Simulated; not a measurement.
## Notes on ZrTl

```
Tl Zr
1.0
     3.54332   -0.03682    0.13968
    -0.03682    3.58720   -0.04650
     0.13968   -0.04650    3.43717
Tl Zr
1 1
Cartesian
  1.7456 1.8403 1.5473
  3.3076 0.3109 0.2852
```

Level: PBE, no spin polarisation; 420 eV; 5×5×5 (shifted by 0, 0.5, 0.5 steps) mesh; methfessel-paxton occupations (width 0.0119 eV); the program, fixed geometry.

Problem. Is it stable against the elements?

Solution. 0.53 eV an atom against the elements' usual phases (free molecules for gases, crystals otherwise, with no correction for O₂ or N₂), so at this geometry it isn't bound against them. Relaxing would lower it.

Problem. What happens at the Fermi level?

Solution. It is a metal, with about 2.9 states/eV a cell as the mean within 0.25 eV of the Fermi level, mostly Zr d (74 %) and Tl p (16 %).

Problem. Give the Bader charges.

Solution. Bader charges in e: Zr +1.01, Tl -1.01. In the mean Zr gives up most and Tl takes most.

Problem. What do density and ELF say about some of the short contacts?

Solution. Tl–Zr at 2.52 Å: least valence density 0.50 e/Å³ and ELF 0.24 there. These are pseudo-fields; inside the PAW spheres they differ from the all-electron ones.

Problem. Where is the largest force?

Solution. The largest is on Zr2 (and as large on other atoms): 4.20 eV/Å, components (2.11, -2.47, -2.66). It makes 170° with the line to a nearest neighbour, Tl1 at 2.52 Å, pointing away from it.

Origin: a cell with some sites substituted, so it need not be a known compound. Caveats: many states at the Fermi level without spin polarisation, so a magnetic state may lie lower; the k mesh is coarse if the cell is a metal; atoms or cell far from equilibrium.

The run behind this (2 atoms in its input) needed 18 s of wall time on 2 threads (processor not recorded). The program was a development build.
